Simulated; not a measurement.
ZnSnS2: rattling a relaxed structure

It was reached by relaxing an invented guess, and it needn't be the stable form of this composition.

Level of theory: DFT PBE, scalar-relativistic, plane waves, PAW. Cutoff 420 eV; k points 12×12×4 on the computed 4-atom cell (Γ-centred); Gaussian smearing, width 0.02 eV; no spin polarisation.

The cell below (4 atoms, space group P3m1 (No. 156)) is relaxed within its symmetry.

```
Zn Sn S
1.0
     3.92954    0.00000    0.00000
    -1.96477    3.40308    0.00000
     0.00000    0.00000    7.07707
Zn Sn S
1 1 2
Direct
  0.66667 0.33333 0.82048
  0.00000 0.00000 0.27356
  0.66667 0.33333 0.47938
  0.33333 0.66667 0.92382
```

For the test a repeat of it with 8 atoms (edges 3.93, 3.93, 14.15 Å) was strained at random (σ = 1.5 % a component), the atoms were moved at random (σ = 0.05 Å), and all was relaxed again on a coarse 6×6×1 mesh (in the run’s order of axes) with 0.10 eV smearing, with no symmetry imposed.

No dispersion correction is applied, so the spacing and binding between layers, chains or molecules are poorly described.

Q: Does it come back?

A: It returns, within 1 meV/atom of the unmoved cell on that mesh and with the same symmetry when read at 0.1 Å (P1 at 0.01 Å, so small strains and shifts remain). No instability shows in this cell; modes of other wave vectors, which need another repeat, aren't tested.

Wall-clock times, where recorded: PBE single point (8 atoms), 11 s; PBE cell relaxation (2 runs, 4 to 8 atoms), 2.5 to 2.6 min each. They ran on one thread of Intel Xeon at 2.5 GHz (Skylake/Cascade Lake). Each time covers all that its run computed. The hosts were shared with other jobs. The program was a development build.
